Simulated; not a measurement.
A single layer of ZrS2 after relaxation (a trial structure of the 1T type):

```
Zr S
1.0
     3.64898    0.00000    0.00000
    -1.82449    3.16011    0.00000
     0.00000    0.00000   32.00000
Zr S
1 2
Direct
  0.00000 0.00000 0.50000
  0.33333 0.66667 0.54558
  0.66667 0.33333 0.45442
```

The calculation used DFT PBE+D3(BJ), scalar-relativistic, plane waves, PAW. Plane waves to 420 eV, a k mesh through Γ of 9×9×1 on the computed 3-atom cell and Gaussian smearing (0.02 eV); no spin polarisation. No periodic images along c.

```yaml
Band_gap_on_the_sampled_k_points: 1.10 eV
Least_direct_gap: 1.68 eV
Ionisation_potential_from_the_Kohn-Sham_band_edge: 6.40 eV
Electron_affinity_from_the_Kohn-Sham_band_edge: 5.30 eV
Bader_charges_e: Zr1 2.08, S2 -1.04, S3 -1.04
```

Timing: the PBE+D3(BJ) single point behind this (3 atoms in its input) took 66 s (wall time) on one thread (processor not recorded). The program was a development build.
